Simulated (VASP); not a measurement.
Wanted: the native input for a VASP 6.6.1 run.

```
Task                   : relaxation of the atoms
Functional             : PBE
Potentials or basis    : VASP PAW PBE potentials, release 64 (Ca_sv, O)
Cutoff                 : 700 eV
k mesh                 : 8 × 5 × 1
Occupations            : gaussian, width 0.03 eV
Spin                   : no spin polarisation
Dipole correction      : yes
Further INCAR settings : ALGO = Normal; EDIFF = 1e-07; IBRION = 2; EDIFFG = -0.01; NSW = 90
```

The structure of CaO lies in POSCAR:

```
CaO
1.0
    3.4204027700      0.0000000000      0.0000000000
    0.0000000000      4.8371800000      0.0000000000
    0.0000000000      0.0000000000     20.8407642400
Ca O
5 5
Direct
    0.0000000000      0.0000000000      0.3358802000
    0.5000000000      0.5000000000      0.4179413100
    0.0000000000      0.0000000000      0.5000024300
    0.5000000000      0.5000000000      0.5820635400
    0.0000000000      0.0000000000      0.6641198000
    0.0000000000      0.5000000000      0.3358802000
    0.5000000000      0.0000000000      0.4179413100
    0.0000000000      0.5000000000      0.5000024300
    0.5000000000      0.0000000000      0.5820635400
    0.0000000000      0.5000000000      0.6641198000
```

The cell was built by a generator and needn't be a form met in nature.

The input as run:

INCAR

```
PREC = Accurate ; ENCUT = 700
EDIFF = 1E-7 ; ISMEAR = 0
SIGMA = 0.03 ; LREAL = False
LASPH = True ; NELM = 120
ALGO = Normal ; ISIF = 2
LWAVE = False ; LCHARG = False
LDIPOL = True ; IDIPOL = 3
DIPOL = 0.5 0.5 0.500 ; GGA = PE
IBRION = 2 ; NSW = 90
EDIFFG = -0.01 ; KPAR = 4
```

KPOINTS

```
regular mesh
0
Gamma
  8 5 1
```

Potentials or basis: VASP PAW PBE potentials, release 64 (Ca_sv, O).

The run is started by

```sh
$ cat potpaw_PBE.64/Ca_sv/POTCAR potpaw_PBE.64/O/POTCAR > POTCAR
$ mpirun -np 4 vasp_std > vasp.out
```

It gave:

- Energy gained by relaxing: 29.3 meV/atom
- Ionic steps: 11
- Largest force after relaxing: 0.004 eV/Å
- Band gap on the k mesh: 1.98 eV, direct

It took 23 min on 4 MPI ranks on Intel(R) Xeon(R) Platinum 8488C (Sapphire Rapids), with other jobs on the host, peak memory 0.74 GiB a rank.
